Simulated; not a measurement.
⁸⁷Sr NMR of the central transition in Sr2Si

Cell: a structure deposited in the COD, ions relaxed with PBE at fixed cell.

```cif
data_Sr2Si
_symmetry_space_group_name_H-M 'Pnma'
_symmetry_Int_Tables_number 62
_cell_length_a 8.1300
_cell_length_b 5.1600
_cell_length_c 9.5400
_cell_angle_alpha 90.000
_cell_angle_beta 90.000
_cell_angle_gamma 90.000
loop_
_atom_site_label
_atom_site_type_symbol
_atom_site_symmetry_multiplicity
_atom_site_Wyckoff_symbol
_atom_site_fract_x
_atom_site_fract_y
_atom_site_fract_z
Sr1 Sr 4 c 0.8493 0.2500 0.0781
Sr5 Sr 4 c 0.9807 0.2500 0.6740
Si Si 4 c 0.2465 0.2500 0.1016
```

One atom of each set is listed.

All values are calculated (DFT, r2SCAN, plane waves and PAW, scalar-relativistic, 500 eV cutoff, Γ-centred 4×6×3 k-points, Fermi–Dirac smearing 0.02 eV), not measured.

⁸⁷Sr has I = 9/2 and Q = 305.0 mb (Pyykkö 2018); at 16.4 T its Larmor frequency is ν₀ = 30.4 MHz. Only the quadrupole interaction is simulated: positions count from each site's isotropic chemical shift, and shift anisotropy, dipolar and J coupling are left out.

Simulated pattern of one Sr site (static powder, Gaussian broadening 6 kHz):

(offset (kHz), height): (-78.1, 0), (-74.2, 7), (-70.3, 28), (-66.3, 43), (-62.4, 46), (-58.5, 48), (-54.6, 50), (-50.7, 53), (-46.8, 56), (-42.9, 60), (-38.9, 65), (-35.0, 72), (-31.1, 85), (-27.2, 100), (-23.3, 94), (-19.4, 81), (-15.5, 74), (-11.5, 71), (-7.6, 69), (-3.7, 69), (0.2, 67), (4.1, 61), (8.0, 61), (12.0, 71), (15.9, 92), (19.8, 94), (23.7, 63), (27.6, 48), (31.5, 41), (35.4, 27), (39.4, 6), (43.3, 0)

Task: Which |C_Q| and η does the pattern imply?

Result: The pattern spans 108 kHz before broadening and its centre of gravity is at -15.7 kHz, which fixes P_Q; the places of the horns and steps fix η. That gives P_Q = 18.5 MHz, |C_Q| = 17.9 MHz and η = 0.46, the values that the calculation gives site Sr5 (3 Si at 3.25–3.47 Å; also 5 Sr at 3.76–3.84 Å, 2 Si at 3.83 Å). The other sites have |C_Q| = 21.5 MHz. The sign of C_Q can't be read from the pattern.

Without spin–orbit coupling (the program notes it for Sr) the gradients can shift by some per cent, and by up to a factor of two, as the program warns.

Cost: the run behind this (12 atoms in its input) needed 99 s on one thread of Intel Xeon Platinum 8259CL (Skylake/Cascade Lake). Launch command: `dft run input.yaml --threads 1 --pin off --max-ram 2560MiB --backend cpu --events-out ev --progress --plain --runs-dir out`. The host was shared, and the program was a development build.
